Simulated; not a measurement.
The calculation used an electronic-structure code, DFT PBE, scalar-relativistic, plane waves, PAW. Cutoff 420 eV, Γ-centred meshes of about 0.25 Å⁻¹ or finer for metals and 0.3 Å⁻¹ for insulators (2π included), Gaussian smearing. No spin polarisation.

Relaxed structures of Be₂Se₃, with energies over the first row. Coordination counts Se atoms around Be (those within 1.25 times the shortest such distance or 1.15 times the sum of covalent radii; a slash parts the counts of unlike sites).

```csv
#,form,sites,V (Å³/atom),coordination,ΔE (meV/atom)
1,Imm2,"Be 4d; Se 4d, 2a",19.2,Be 4,0
2,P-4m2,"Be 2g; Se 1a, 2f",20.6,Be 4,15
3,Amm2,"Be 4c; Se 4c, 2b",19.7,Be 4,73
```

A further structure, relaxed alike:

```
Be Se
1.0
     1.77101    1.02249    8.40289
    -1.77101    1.02249    8.40289
     0.00000   -2.04498    8.40289
Be Se
2 3
Direct
  0.14242 0.14242 0.14242
  0.61529 0.61529 0.61529
  0.23119 0.23119 0.23119
  0.78029 0.78029 0.78029
  0.00082 0.00082 0.00082
```

Q: Where does it fall in the ranking, and at what energy?

A: It is the highest, 158 meV/atom above row 1, with space group R3m (No. 160) and 18.3 Å³/atom. Counting Se atoms around Be, this cell has Be 4/6 and row 1 has Be 4. Be on its first site has 4 Se at 2.17–2.24 Å; around Be on its second site lie 6 Se at 2.41–2.43 Å; around Se on its first site lie 1 Be at 2.24 Å and 3 Be at 2.41 Å; Se on its second site has 3 Be at 2.17 Å; 1 more site not described.

The k mesh leaves some 4 meV/atom of noise in the energy of each metallic cell. No dispersion correction is applied, so the spacing and binding between layers, chains or molecules are poorly described (R3m), and this can change margins and order among such cells. With atoms moved at random, row 3 (by 103 meV/atom) fell into a lower structure. Row 1, row 2 and the further cell had no clear such test and can be saddle points.

Time and hardware: 4 of the runs behind this (PBE cell relaxation; inputs of 5 atoms) needed 45 s to 7.2 min of wall time each, on one thread of Intel Xeon Platinum 8488C (Sapphire Rapids). Launch command: `dft run input.yaml --threads 1 --pin off --max-ram 2560MiB --backend cpu --events-out ev --progress --plain --runs-dir out`. The hosts were shared with other jobs. The program was a development build.
